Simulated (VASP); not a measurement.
# CdTe in VASP: settings compared

The runs below take CdTe through single point, with PBE+D3(BJ), HSE06+D3(BJ).

All numbers are computed with VASP 6.6.1; they aren't measurements. Logs are shortened: lines on timing, memory, paths and dates and some standing lists are left out, and cuts for length are marked.

## (1) Starting point

The cell holds a slab with vacuum, 2 atoms: a = 4.786 Å, b = 4.786 Å, c = 28.000 Å, α = 90.00°, β = 90.00°, γ = 120.00°.

The cell was built by a generator and needn't be a form met in nature.

## (2) Single point, PBE+D3(BJ)

The input, INCAR:

```
PREC = Accurate
ENCUT = 520
EDIFF = 1E-6
ISMEAR = 0
SIGMA = 0.1
LREAL = False
LASPH = True
NELM = 80
ALGO = Normal
ISIF = 2
LWAVE = False
LCHARG = False
LDIPOL = True
IDIPOL = 3
DIPOL = 0.5 0.5 0.500
GGA = PE
IVDW = 12
NBANDS = 16
```

The input, KPOINTS:

```
Automatic mesh
0
Gamma
  6 6 1
```

The input, POSCAR:

```
CdTe
1.0
    4.7856986951      0.0000000000      0.0000000000
   -2.3928493475      4.1445366448      0.0000000000
    0.0000000000      0.0000000000     28.0000000000
Cd Te
1 1
Direct
    0.3333333333      0.6666666667      0.5100714286
    0.6666666667      0.3333333333      0.4899285714
```

Potentials or basis: VASP PAW PBE potentials, release 64 (Cd, Te).

Launch:

```sh
$ cat potpaw_PBE.64/Cd/POTCAR potpaw_PBE.64/Te/POTCAR > POTCAR
$ mpirun -np 1 vasp_std > vasp.out
```

OUTCAR:

```text
PREC = Accurate
   ENCUT = 520
   EDIFF = 1E-6
   ISMEAR = 0
   LREAL = False
   LASPH = True
   NELM = 80
   ISIF = 2
   GGA = PE
   IVDW = 12
 IVDW          = 12

 ion  position               nearest neighbor table
   1  0.333  0.667  0.510-   2 2.82   2 2.82   2 2.82
   2  0.667  0.333  0.490-   1 2.82   1 2.82   1 2.82

  LATTYP: Found a hexagonal cell.
 ALAT       =     4.7856986951
 C/A-ratio  =     5.8507653289

  Lattice vectors:

 A1 = (   4.7856986951,   0.0000000000,   0.0000000000)
 A2 = (  -2.3928493475,   4.1445366448,   0.0000000000)
 A3 = (   0.0000000000,   0.0000000000,  28.0000000000)

Analysis of symmetry for initial positions (statically):
=====================================================================
 Subroutine PRICEL returns:
 Original cell was already a primitive cell.

 Routine SETGRP: Setting up the symmetry group for a
 hexagonal supercell.

 Subroutine GETGRP returns: Found  6 space group operations
 (whereof  6 operations were pure point group operations)
 out of a pool of 24 trial point group operations.

The static configuration has the point symmetry C_3v.

Analysis of symmetry for dynamics (positions and initial velocities):
=====================================================================
 Subroutine PRICEL returns:
 Original cell was already a primitive cell.

 Routine SETGRP: Setting up the symmetry group for a
 hexagonal supercell.

 Subroutine GETGRP returns: Found  6 space group operations
 (whereof  6 operations were pure point group operations)
 out of a pool of 24 trial point group operations.

The dynamic configuration has the point symmetry C_3v.

 Subroutine INISYM returns: Found  6 space group operations
 (whereof  6 operations are pure point group operations),
 and found     1 'primitive' translations

----------------------------------------------------------------------------------------

                                     Primitive cell

  volume of cell :     555.3661

  direct lattice vectors                    reciprocal lattice vectors
     4.785698695  0.000000000  0.000000000     0.208955905  0.120640748  0.000000000
    -2.392849347  4.144536645  0.000000000     0.000000000  0.241281496  0.000000000
     0.000000000  0.000000000 28.000000000     0.000000000  0.000000000  0.035714286

  length of vectors
     4.785698695  4.785698695 28.000000000     0.241281496  0.241281496  0.035714286

  position of ions in fractional coordinates (direct lattice)
     0.333333333  0.666666667  0.510071429
     0.666666667  0.333333333  0.489928571

  ion indices of the primitive-cell ions
   primitive index   ion index
                 1           1
                 2           2

----------------------------------------------------------------------------------------

 KPOINTS: Automatic mesh

Automatic generation of k-mesh.
 Grid dimensions read from file:
 generate k-points for:    6    6    1

 Generating k-lattice:

  Cartesian coordinates                     Fractional coordinates (reciprocal lattice)
     0.034825984  0.020106791  0.000000000     0.166666667  0.000000000  0.000000000
     0.000000000  0.040213583  0.000000000     0.000000000  0.166666667  0.000000000
     0.000000000  0.000000000  0.035714286     0.000000000  0.000000000  1.000000000

  Length of vectors
     0.040213583  0.040213583  0.035714286

  Shift w.r.t. Gamma in fractional coordinates (k-lattice)
     0.000000000  0.000000000  0.000000000

 Subroutine IBZKPT returns following result:
 ===========================================

 Found      7 irreducible k-points:

 Following reciprocal coordinates:
            Coordinates               Weight
  0.000000  0.000000  0.000000      1.000000
  0.166667  0.000000  0.000000      6.000000
  0.333333 -0.000000  0.000000      6.000000
  0.500000 -0.000000  0.000000      3.000000
  0.166667  0.166667  0.000000      6.000000
  0.333333  0.166667  0.000000     12.000000
  0.333333  0.333333  0.000000      2.000000
   k-points           NKPTS =      7   k-points in BZ     NKDIM =      7   number of bands    NBANDS=     16
   number of dos      NEDOS =    301   number of ions     NIONS =      2
   total plane-waves  NPLWV = 272160
   dimension x,y,z NGX =    36 NGY =   36 NGZ =  210
   dimension x,y,z NGXF=    72 NGYF=   72 NGZF=  420
   ions per type =               1   1
   NGX,Y,Z   is equivalent  to a cutoff of  12.51, 12.51, 12.47 a.u.
   NGXF,Y,Z  is equivalent  to a cutoff of  25.01, 25.01, 24.94 a.u.
 SYSTEM =  unknown system
   PREC   = accura    normal or accurate (medium, high low for compatibility)
   ISTART =      0    job   : 0-new  1-cont  2-samecut
   ICHARG =      2    charge: 1-file 2-atom 10-const
   ISPIN  =      1    spin polarized calculation?
   LNONCOLLINEAR =      F non collinear calculations
   LSORBIT =      F    spin-orbit coupling
   LASPH  =      T    aspherical Exc in radial PAW
   ENCUT  =  520.0 eV  38.22 Ry    6.18 a.u.   8.90  8.90 52.06*2*pi/ulx,y,z
   NELM   =     80;   NELMIN=  2; NELMDL= -5     # of ELM steps
   EDIFF  = 0.1E-05   stopping-criterion for ELM
   LREAL  =      F    real-space projection
   EDIFFG = 0.1E-04   stopping-criterion for IOM
   NSW    =      0    number of steps for IOM
   IBRION =     -1    ionic relax: 0-MD 1-quasi-New 2-CG
   NFREE  =      0    steps in history (QN), initial steepest desc. (CG)
   ISIF   =      2    stress and relaxation
   ISYM   =      2    0-nonsym 1-usesym 2-fastsym
   POTIM  = 0.5000    time-step for ionic-motion
   TEBEG  =    0.0;   TEEND  =   0.0 temperature during run
   PSTRESS=    0.0 pullay stress
   NELECT =      18.0000    total number of electrons
   NUPDOWN=      -1.0000    fix difference up-down
   EMIN   =  10.00;   EMAX   =-10.00  energy-range for DOS
   EFERMI =   0.00;   METHOD = LEGACY
   ISMEAR =     0;   SIGMA  =   0.10  broadening in eV -4-tet -1-fermi 0-gaus
   EFERMI_NEDOS =   21; number of points for ismear=-14 and -15
   IALGO  =     38    algorithm
   IMIX   =      4    mixing-type and parameters
     AMIX     =   0.40;   BMIX     =  1.00
     AMIX_MAG =   1.60;   BMIX_MAG =  1.00
  volume/ion in A,a.u.               =     277.68      1873.90
  Fermi-wavevector in a.u.,A,eV,Ry     =   0.521962  0.986366  3.706836  0.272445
  Thomas-Fermi vector in A             =   1.540542
   LORBIT       =      0    0 simple, 1 ext, 2 COOP (PROOUT), +10 PAW based schemes
   GGA     = PE    functional components
   LHFCALC =     F    Hartree Fock is set to
   AEXX    =    0.0000 exact exchange contribution
   IVDW    =    12    specifies the selected vdW correction
   LEPSILON=     F    determine dielectric tensor
   LRPA    =     F    only Hartree local field effects (RPA)
 non-spin polarized calculation
 Gauss-broadening in eV      SIGMA  =   0.10
  energy-cutoff  :      520.00
  volume of cell :      555.37
 maximum number of plane-waves:     15015
 NGX is ok and might be reduce to    36
   NGX = 17   NGY = 17   NGZ =105

 dipolmoment           0.000000      0.000000      0.000001 electrons x Angstroem

 number of electron      17.9999998 magnetization

 dipolmoment           0.000000      0.000000     -0.085590 electrons x Angstroem

 Free energy of the ion-electron system (eV)
  ---------------------------------------------------
  ext. energy  EPLUGINS =         0.00000000
  ---------------------------------------------------
  free energy    TOTEN  =        -4.29594913 eV

  energy without entropy =       -4.29594913  energy(sigma->0) =       -4.29594913

 E-fermi :  -4.1190     XC(G=0):  -1.5077

 val. band max:       -4.5641141077   @ k =   0.0000   0.0000   0.0000
 cond. band min:      -3.4293760850   @ k =   0.0000   0.0000   0.0000
 fundamental gap:      1.1347380227
 Fermi energy:        -4.1190262512

 k-point     1 :       0.0000    0.0000    0.0000
  band No.  band energies     occupation
      1     -14.6413      2.00000
      2     -12.4086      2.00000
      3     -12.4086      2.00000
      4     -12.2117      2.00000
      5     -12.2117      2.00000
      6     -12.0784      2.00000
[... 8 lines left out ...]
     15       0.8481      0.00000
     16       1.1619      0.00000

 k-point     2 :       0.1667    0.0000    0.0000
  band No.  band energies     occupation
      1     -14.5814      2.00000
      2     -12.3853      2.00000
      3     -12.3843      2.00000
      4     -12.2203      2.00000
      5     -12.2112      2.00000
      6     -12.0380      2.00000
[... 8 lines left out ...]
     15       1.3184      0.00000
     16       1.4082      0.00000

 k-point     3 :       0.3333   -0.0000    0.0000
  band No.  band energies     occupation
      1     -14.4637      2.00000
      2     -12.3399      2.00000
      3     -12.3287      2.00000
      4     -12.2334      2.00000
      5     -12.2075      2.00000
      6     -11.9190      2.00000
[... 8 lines left out ...]
     15       2.1289      0.00000
     16       2.4421      0.00000

 k-point     4 :       0.5000   -0.0000    0.0000
  band No.  band energies     occupation
      1     -14.4066      2.00000
      2     -12.3187      2.00000
      3     -12.3034      2.00000
      4     -12.2361      2.00000
      5     -12.2032      2.00000
      6     -11.8240      2.00000
[... 8 lines left out ...]
     15       2.7661      0.00000
     16       2.8338      0.00000

 k-point     5 :       0.1667    0.1667    0.0000
  band No.  band energies     occupation
      1     -14.4928      2.00000
      2     -12.3606      2.00000
      3     -12.3348      2.00000
      4     -12.2304      2.00000
      5     -12.2100      2.00000
      6     -11.9538      2.00000
[... 8 lines left out ...]
     15       1.6944      0.00000
     16       2.2291      0.00000

 k-point     6 :       0.3333    0.1667    0.0000
  band No.  band energies     occupation
      1     -14.4068      2.00000
      2     -12.3251      2.00000
      3     -12.3016      2.00000
      4     -12.2365      2.00000
      5     -12.2085      2.00000
      6     -11.8171      2.00000
[... 8 lines left out ...]
     15       2.4429      0.00000
     16       2.7074      0.00000

 k-point     7 :       0.3333    0.3333    0.0000
  band No.  band energies     occupation
      1     -14.3792      2.00000
      2     -12.3090      2.00000
      3     -12.3001      2.00000
      4     -12.2366      2.00000
      5     -12.2146      2.00000
      6     -11.7487      2.00000
[... 8 lines left out ...]
     15       2.8199      0.00000
     16       2.9980      0.00000

------------------------ aborting loop because EDIFF is reached ----------------------------------------

 vacuum level on the upper side and lower side of the slab       (xc-potential included)        -0.389         0.377

 Edisp (eV)   -0.28440

 E8    (eV) :    -0.1359

  FORCE on cell =-STRESS in cart. coord.  units (eV):
  Direction    XX          YY          ZZ          XY          YZ          ZX
  --------------------------------------------------------------------------------------
  -------------------------------------------------------------------------------------
  Total      -1.29280    -1.29280    -0.08004    -0.00000    -0.00000     0.00000
  in kB      -3.72961    -3.72961    -0.23090    -0.00000    -0.00000     0.00000
  external pressure =       -2.56 kB  Pullay stress =        0.00 kB

 VOLUME and BASIS-vectors are now :
 -----------------------------------------------------------------------------
  energy-cutoff  :      520.00
  volume of cell :      555.37
      direct lattice vectors                 reciprocal lattice vectors
     4.785698695  0.000000000  0.000000000     0.208955905  0.120640748  0.000000000
    -2.392849347  4.144536645  0.000000000     0.000000000  0.241281496  0.000000000
     0.000000000  0.000000000 28.000000000     0.000000000  0.000000000  0.035714286

 POSITION                                       TOTAL-FORCE (eV/Angst)
 -----------------------------------------------------------------------------------
     -0.00000      2.76302     14.28200         0.000000      0.000000     -0.141169
      2.39285      1.38151     13.71800        -0.000000     -0.000000      0.141169
 -----------------------------------------------------------------------------------
    total drift:                               -0.000000      0.000000      0.000348

  FREE ENERGIE OF THE ION-ELECTRON SYSTEM (eV)
  ---------------------------------------------------
  free  energy   TOTEN  =        -4.5803523363 eV

  energy  without entropy=       -4.5803523363  energy(sigma->0) =       -4.58035234

 vacuum level on the upper side and lower side of the slab         0.505         1.285
```

It took 2.4 min on 1 thread of AMD EPYC 7R13 (Zen 3), shared host; peak memory 0.57 GiB.

Results:

- Free energy: -4.5804 eV
- Largest force: 0.141 eV/Å
- Band gap on the k mesh: 1.13 eV, direct
- Dispersion energy per atom: -0.142 eV

Forces in eV/Å, atoms in the order of the input:
```
Cd   0.000  0.000 -0.141
Te   0.000  0.000  0.141
```

Levels at points of the mesh, in eV from the valence-band top:
```
           k point  band 5  band 6  band 7  band 8  band 9  band 10  band 11  band 12  band 13  band 14
(0.00, 0.00, 0.00)   -7.65   -7.51   -1.20    0.00    0.00     1.13     4.12     5.18     5.34     5.34
(0.50, 0.00, 0.00)   -7.64   -7.26   -3.42   -0.95   -0.24     2.47     3.66     6.20     6.79     7.25
```

Caveat: spin-orbit coupling is left out, which moves the levels of the heavy elements. A hybrid or GW would open this gap; PBE tends to underestimate it.

## (3) Single point, HSE06+D3(BJ) (level: DFT HSE06+D3(BJ), scalar-relativistic, plane waves, PAW)

The input, POSCAR:

```
CdTe
1.0
    4.6792013911      0.0000000000      0.0000000000
   -2.3396006955      4.0523072741      0.0000000000
    0.0000000000      0.0000000000     28.0000000000
Cd Te
1 1
Direct
    0.3333333333      0.6666666667      0.5094630969
    0.6666666667      0.3333333333      0.4905369031
```

The input, INCAR.step1:

```
PREC = Accurate
ENCUT = 520
EDIFF = 1E-5
ISMEAR = 0
SIGMA = 0.02
LREAL = F
LASPH = T
NELM = 60
ALGO = Normal
ISIF = 2
LWAVE = T
LCHARG = F
LDIPOL = T
IDIPOL = 3
DIPOL = 0.5 0.5 0.500
NBANDS = 16
GGA = PE
```

The input, INCAR.step2:

```
PREC = Accurate
ENCUT = 520
EDIFF = 1E-6
ISMEAR = 0
SIGMA = 0.02
LREAL = F
LASPH = T
NELM = 60
ALGO = Normal
ISIF = 2
LWAVE = F
LCHARG = F
LDIPOL = T
IDIPOL = 3
DIPOL = 0.5 0.5 0.500
GGA = PE
LHFCALC = T
HFSCREEN = 0.2079
PRECFOCK = Normal
IVDW = 12
VDW_S6 = 1.0
VDW_S8 = 2.31
VDW_A1 = 0.383
VDW_A2 = 5.685
NBANDS = 16
ISTART = 1
```

KPOINTS is that of step 2.

Potentials or basis: VASP PAW PBE potentials, release 64 (Cd, Te).

Launch:

```sh
$ cat potpaw_PBE.64/Cd/POTCAR potpaw_PBE.64/Te/POTCAR > POTCAR
$ cp INCAR.step1 INCAR
$ mpirun -np 1 vasp_std > vasp.out
$ cp INCAR.step2 INCAR
$ mpirun -np 1 vasp_std > vasp.out
```

It took 29 min on 1 thread of Intel Xeon 6975P-C (Granite Rapids), shared host; peak memory 0.81 GiB.

The run converged. Its results:

| Quantity | Value |
| --- | --- |
| Free energy | -5.8767 eV |
| Largest force | 0.110 eV/Å |
| Band gap on the k mesh | 2.06 eV, direct |
| Dispersion energy per atom | -0.191 eV |

Forces on the atoms (eV/Å):
```
Cd   0.000  0.000 -0.110
Te   0.000  0.000  0.110
```

Levels at points of the mesh, in eV from the valence-band top:
| k point | band 6 | band 7 | band 8 | band 9 | band 10 | band 11 | band 12 | band 13 |
| --- | --- | --- | --- | --- | --- | --- | --- | --- |
| (0.00, 0.00, 0.00) | -8.86 | -1.46 | 0.00 | 0.00 | 2.06 | 4.61 | 5.35 | 5.90 |
| (0.50, 0.00, 0.00) | -8.49 | -3.93 | -1.16 | -0.42 | 3.35 | 4.32 | 6.77 | 7.26 |

Caveat: the PAW data sets were made with another functional, which shifts forces and pressure a little; spin-orbit coupling is left out, which moves the levels of the heavy elements.
